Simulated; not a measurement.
## EuF₂ in the MoSi2-type structure

Level of theory: DFT, PBE+U (U_eff = 6 eV on Eu 4f), scalar-relativistic, collinear spin; plane waves to 420 eV with PAW datasets, 10×10×10 k-mesh, Gaussian smearing of 0.05 eV; PAW files: the program's generated set soft_2.

```
Eu F
1.0
    -1.72272    1.72272    3.73587
     1.72272   -1.72272    3.73587
     1.72272    1.72272   -3.73587
Eu F
1 2
Direct
  0.00000 0.00000 0.00000
  0.34080 0.34080 0.00000
  0.65920 0.65920 0.00000
```

The start was a prototype's sites filled with these elements. The Crystallography Open Database lists the compound in space group Fm-3m, so this is a trial structure.

Magnetic state: ferromagnetic, site spin moments Eu 6.79 μB.

The geometry was relaxed with PBE+U and stays fixed; the gap of the first row includes a band path, the others are on their meshes. A negative pressure means that the level wants a smaller cell.

| level | k-mesh | gap (eV) | P (GPa) | largest spin moment (μB) | f electrons (Löwdin) |
| --- | --- | --- | --- | --- | --- |
| PBE+U (U_eff = 6 eV on Eu 4f) | 10×10×10 | 2.02 | 0.1 | 6.79 | 7.01 |

**Question.** Give the gap, the largest spin moment and the pressure for PBE+U (U_eff = 6 eV on Eu 4f) with spin–orbit coupling, moments started along [001] (10×10×10).

**Answer.** Gap 1.88 eV, pressure 0.0 GPa, largest spin moment 6.53 μB.

**Question.** And under PBE+U (U_eff = 2 eV on Eu 4f) (10×10×10): gap, the largest spin moment, pressure?

**Answer.** Gap 0.19 eV, pressure -0.7 GPa, largest spin moment 6.77 μB.

**Question.** Give the gap, the largest spin moment and the pressure for PBE+U (U_eff = 7 eV on Eu 4f) (10×10×10).

**Answer.** Gap 2.47 eV, pressure 0.2 GPa, largest spin moment 6.79 μB.

**Why the levels differ.**

To first order a pressure P at this geometry moves the equilibrium volume by ΔV/V ≈ P/B0, with B0 = 68 GPa from PBE+U's equation of state: PBE+U (U_eff = 7 eV on Eu 4f) 0.23/68.3 = +0.3 %, about 14.8 Å³/atom; PBE+U (U_eff = 2 eV on Eu 4f) −0.74/68.3 = −1.1 %, about 14.6 Å³/atom (from 14.78). These are estimates, not relaxations.

From U = 2 to 7 eV on Eu the pressure goes from -0.7 to 0.2 GPa, the gap on the mesh from 0.19 eV to 2.47 eV, and the largest spin moment goes from 6.77 to 6.79 μB. A larger U localises the open shell and takes it out of the bonding, so the cell wants to grow. The gap grows by 0.45 eV for each eV of U; well under 1, since only one edge, or a mixed state, feels U.

Spin–orbit coupling narrows the gap on the mesh by 0.14 eV: it mixes and splits the levels near the band edges, and the outer parts move into the gap.

Site moments are integrated over atomic spheres, and over Gaussian weights of 0.5 Å with spin–orbit coupling, which catches less, so rows with and without it don't compare exactly; the coupling itself also lowers spin moments.

The run wasn't fully tested for a lower electronic state.

Pressures are a third of the stress tensor's trace.

Cost: 11 of the runs behind this (inputs of 3 atoms) needed 8.3 to 53 s of wall time each (median 42 s), on 2 threads of Arm Neoverse V2. Of these: PBE+U single point (2 runs), 8.3 to 9.5 s each; PBE+U fixed-volume relaxation (7 runs), 38 to 53 s each. Launch command: `dft run input.yaml --threads 2 --pin off --max-ram 2662MiB --backend cpu --events-out ev --progress --plain --runs-dir out`. The times give a sense of scale, and aren't a controlled comparison. The hosts were shared, so the times are rough. The program was a development build.
